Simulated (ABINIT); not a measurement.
DyN:

```
CELL_PARAMETERS angstrom
3.29174 0.00000 0.00000
-1.64587 2.85073 0.00000
0.00000 0.00000 3.21257
ATOMIC_POSITIONS crystal
Dy 0.00000 0.00000 0.00000
N 0.66667 0.33333 0.50000
```

The cell comes from a database or a generator and needn't be the stable form of this composition.

Base run:

* Program: ABINIT 10.8.3 (patched build)
* Functional: LDA
* Potentials or basis: JTH PAW LDA v2.0
* Cutoff: 707 eV
* k mesh: 7 × 7 × 6
* Occupations: gaussian, width 0.05 eV
* Spin: collinear spin, ferromagnetic start
* Starting moments: [5.0, 0.0] μB
* Hubbard terms: Dy f U = 2 eV

Its results: band gap on the k mesh none (metal or under the smearing width); pressure -8.9 GPa; net moment 1.05 μB per cell; site moments Dy +1.23; N -0.10 μB.

Task: The run is repeated on the same cell with these changes: hubbard terms from Dy f U = 2 eV to Dy f U = 0 eV. What comes out?

Result: Band gap on the k mesh none (metal or under the smearing width); pressure -11.9 GPa; net moment 5.03 μB per cell; site moments Dy +4.85; N +0.08 μB.

Caveats: the magnetic or orbital state may not be the lowest; spin-orbit coupling is left out, which moves the levels of the heavy elements; the moment fell far below its start of 5 μB, so a state of higher moment may lie lower in energy (some runs).

Timing: of two timed runs behind this (LDA+U single point; inputs of 2 atoms), the shorter needed 3.5 min of wall time and the longer 4.4 min, on one thread of Arm Neoverse V1. Launch command: `abinit run.abi > log 2>&1`. The hosts were shared with other jobs.
